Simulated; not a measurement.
An input:

```yaml
crystal:
  lattice:
    - [0.0, 2.9215579531, 2.9215579531]
    - [2.9215579531, 0.0, 2.9215579531]
    - [2.9215579531, 2.9215579531, 0.0]
  atoms:
    - { symbol: Al, position: [0.125, 0.125, 0.125] }
    - { symbol: Al, position: [0.875, 0.875, 0.875] }
hamiltonian:
  xc: rpbe
  pseudopotentials:
    kind: paw
    paw:
      Al: "pseudopotentials/Al.paw"
basis:
  ecutwfc: 420
  fft_grid_basis: typed
kpoints:
  mp_grid: { grid: [10, 10, 10], shift: [0, 0, 0] }
magnetization:
  spin_polarized: false
scf:
  occupations: { method: fermi_dirac, width: 0.1 }
  lower_state_search: "off"
output:
  stress: true
  write_density: true
  write_potential: true
  elf: true
  volumetric_format: npy
```

and its output:

```
Engine: dft, aarch64-unknown-linux-gnu
Pseudopotentials: kind: paw
Pseudopotential: Al, paw, valence charge 3, recommended cutoff 420 eV (normal) 
Functional definition: RPBE
  parameter kappa = 0.804
  parameter beta = 0.06672455060314922
  exchange = rpbe_x(kappa = kappa, mu = beta*pi^2/3)
  correlation = pbe_c(beta = beta)
Crystal: 2 atoms, lattice volume = 49.874 Å³
Basis set: ecut = 420 eV, 941 PW (Γ)
Bands: 7, of which v1, the nominal top of the filled ones, is band 3 counted from 1 (2 counted from 0)
Symmetry: 48 space group operations
Space group: Fd-3m (ITA 227), of the structure as read, at distance tolerance 3.7e-5 Å
k-points: 47 of 1000
Non-local potential: Al, projectors of the file, l = 0: 2, l = 1: 2, l = 2: 1
PAW form: soft (Blöchl's): semilocal exchange-correlation on the pseudo side does not see the compensation charge
PAW frozen core: Al, regenerated for the run's functional, and the local potential with it (the file was generated under x = pbe(κ = 0.804, μ = 0.2195149727645171), c = pbe(β = 0.06672455060314922))
PAW one-centre angular grid: Al, 110 points (default); XC on 64 Gauss nodes
Initial density: superposition of atomic densities (neutral atoms: chi_scale 0, normalization atom), corrected by the library's trained network
Initial wavefunctions: pseudopotential atomic-orbital guess
Functional: x = rpbe, c = pbe(β = 0.06672455060314922)
SCF iter   1: F=—  HF=-1079.347300 eV  |F-HF|=—  |Δ(HF+E_count)|=         —  Δρ=1.31e-3  dr2=1.09e-3  ethr=1.77e-3  ⟨swp⟩=5.7  Hψ=2981  notcnv=0
SCF iter   2: F=—  HF=-1079.347581 eV  |F-HF|=—  |Δ(HF+E_count)|=   2.82e-4  Δρ=8.26e-4  dr2=4.73e-4  ethr=1.81e-5  ⟨swp⟩=1.6  Hψ=743  notcnv=0
SCF iter   3: F=—  HF=-1079.347808 eV  |F-HF|=—  |Δ(HF+E_count)|=   2.27e-4  Δρ=7.65e-5  dr2=5.44e-6  ethr=7.89e-6  ⟨swp⟩=2.4  Hψ=470  notcnv=0
SCF iter   4: F=—  HF=-1079.347814 eV  |F-HF|=—  |Δ(HF+E_count)|=   6.02e-6  Δρ=1.97e-5  dr2=2.27e-7  ethr=9.07e-8  ⟨swp⟩=2.1  Hψ=468  notcnv=0
iter 5 did not close the SCF: its close was put off for the readings that it lacked (scf_convergence_deferred on its scf_iter line)
SCF iter   5: F=-1079.347814 eV  HF=-1079.347814 eV  |F-HF|=1.59e-8  |Δ(HF+E_count)|=   1.75e-8  Δρ=6.77e-6  dr2=1.80e-8  ethr=3.78e-9  ⟨swp⟩=1.2  Hψ=342  notcnv=0
SCF iter   6: F=-1079.347814 eV  HF=-1079.347814 eV  |F-HF|=8.87e-12  |Δ(HF+E_count)|=   2.08e-8  Δρ=6.78e-7  dr2=2.57e-10  ethr=3.00e-10  ⟨swp⟩=5.4  Hψ=1544  notcnv=0
SCF 1 converged in 6 iterations: F = -1079.347814 eV  dr2 = 2.57e-10
SCF converged after 6 iterations
Free energy (F): -1079.347814 eV
Harris-Foulkes:  -1079.347814 eV  (|F-HF|=8.87e-12)
Internal energy: -1079.304506 eV  (E = F + TS)
E sigma→0 (E₀):  -1079.326160 eV
Entropy (-TS):   -0.043308 eV (-21.654 meV/atom)
Fermi energy:    3.504426 eV
--- Per-component energies (eV) ---
  E_band       = 1.457399
  E_kinetic    = 41.555528
  E_local      = -10.825443  (includes V_loc(G=0)·N_el)
  E_nonlocal   = 22.246576
  E_hartree    = 4.852015
  E_xc         = -76.966823
  E_vxc        = -53.919782  (∫ρ·V_xc dr)
  E_paw        = -940.655881  (= ΣΔE_a)
  E_vpaw       = -7.303559  (= ΣTr[D̂ρ^β])
  E_aug_tail   = -0.000003  (compensation charges beyond the density's cutoff)
  E_ewald      = -119.475953
  E_core_change = -0.034523  (= ΣΔE_core)
  E_smearing   = -0.043308  (= −TS)
  E_closure    = 0.000000  (closes the sum)
  Σ components = -1079.347814   (vs F -1079.347814, Δ=0.00e0)
--- Stress (GPa, compression-positive) ---
        5.858825       0.000000      -0.000000
        0.000000       5.858825       0.000000
       -0.000000       0.000000       5.858825
  P = ⅓ Tr σ = 5.8588 GPa (58.588 kbar)
--- Band table (eV; the first three rows and the last of 47) ---
  k-point 0: bands = ["-4.7780", "5.8014", "5.8014", "5.8014", "7.6545", "7.6545", "7.6545"]
  k-point 1: bands = ["-4.6584", "4.7793", "5.5983", "5.5983", "7.8543", "7.9483", "7.9483"]
  k-point 2: bands = ["-4.3035", "3.1030", "5.2407", "5.2407", "7.7096", "8.3775", "8.3775"]
  k-point 46: bands = ["-0.7633", "-0.7633", "2.0116", "2.0116", "8.1851", "8.1851", "10.6082"]
```

Time and hardware: the RPBE equation of state behind this (2 atoms in its input) took 0.88 s of wall time on 2 threads (processor not recorded). The program was a development build.
